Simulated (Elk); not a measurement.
# Structural energies of virtual metals along a row

Elk 11.2.3 (with local patches), all-electron APW+lo under LDA, scalar-relativistic bands without spin–orbit coupling, R·Kmax = 7.5, k spacing 0.17 Å⁻¹, smearing 0.05 to 0.08 eV. Each row is a metal of one kind of atom with the nuclear charge Z (fractional values are virtual atoms), in bcc, fcc and hcp (c/a = 1.62) at the volume given, which was set and not relaxed, so trends mix Z with V. N(EF) comes from the interpolated density of states. Spin is left out. Energies are extrapolated to zero smearing and carry up to 10 meV/atom of mesh noise.

```
    Z  V (Å³/atom)  fcc − bcc (meV/atom)  hcp − bcc (meV/atom)  N(EF) bcc (states/eV)  sphere radius (bohr)
71.82        24.94                     ?                  -219                   2.32                  2.60
75.18        15.58                     ?                     ?                   1.28                  2.45
77.28        14.83                  -496                  -399                   2.03                  2.41
78.49        14.77                   -45                     6                   0.63                  2.40
79.21        20.39                    -9                    -4                   0.33                  2.60
```

(1) What belongs in the row "75.18", column "hcp − bcc (meV/atom)"?

(2) What belongs in the row "71.82", column "fcc − bcc (meV/atom)"?

(3) What belongs in the row "75.18", column "fcc − bcc (meV/atom)"?

Answers

(1) -452.

(2) -136.

(3) -344.

Run times: 15 timed runs behind this took 25 s to 2 min of wall time each (median 50 s), on one thread of Arm Neoverse N1. Launch command: `OMP_NUM_THREADS=1 elk`. The hosts were shared with other jobs, which can slow a run.
